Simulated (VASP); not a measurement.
A run of VASP 6.6.1 is set up as follows.

The input INCAR:

```
SYSTEM = Al2GaN3
PREC = Normal
ENCUT = 520
EDIFF = 1E-4
ISMEAR = 0
SIGMA = 0.15
LREAL = .False.
LASPH = .True.
NELM = 60
ALGO = Fast
ISIF = 3
LWAVE = .False.
LCHARG = .False.
GGA = PE
IBRION = 2
NSW = 24
EDIFFG = -0.08
KPAR = 2
```

KPOINTS

```
regular mesh
0
Gamma
  4 4 4
  0 0 0
```

The input POSCAR:

```
Al2GaN3
1.0
    2.5411571100      1.4671377400      3.7134744400
   -2.5411571100      1.4671377400      3.7134744400
    0.0000000000     -2.9342754800      3.7134744400
Al Ga N
2 1 3
Direct
    0.6285859900      0.6285859900      0.6285859900
    0.3714140100      0.3714140100      0.3714140100
    0.0000000000      0.0000000000      0.0000000000
    0.0000000000      0.5000000000      0.0000000000
    0.5000000000      0.0000000000      0.0000000000
    0.0000000000      0.0000000000      0.5000000000
```

Potentials or basis: VASP PAW PBE potentials, release 64 (Al, Ga_d, N).

The run is started by

```bash
$ cat potpaw_PBE.64/Al/POTCAR potpaw_PBE.64/Ga_d/POTCAR potpaw_PBE.64/N/POTCAR > POTCAR
$ mpirun -np 2 vasp_std > vasp.out
```

(1) Estimate the relaxed cell.

(2) Estimate the band gap on the k mesh.

(3) Predict the space group after relaxing (to 0.05 Å).

## Answers

(1) a = 4.132 Å, b = 4.132 Å, c = 4.132 Å, α = 83.28°, β = 83.28°, γ = 83.28°.

(2) none (metal or under the smearing width).

(3) R-3m (No. 166).

Caveat: the k mesh is coarse (spacing up to 0.38 Å⁻¹), so the values aren't converged.

The PBE cell relaxation behind this (6 atoms in its input) took 2.6 min on 2 MPI ranks of Intel Xeon Platinum 8259CL (Skylake/Cascade Lake). The host was shared with other jobs, which can slow a run.
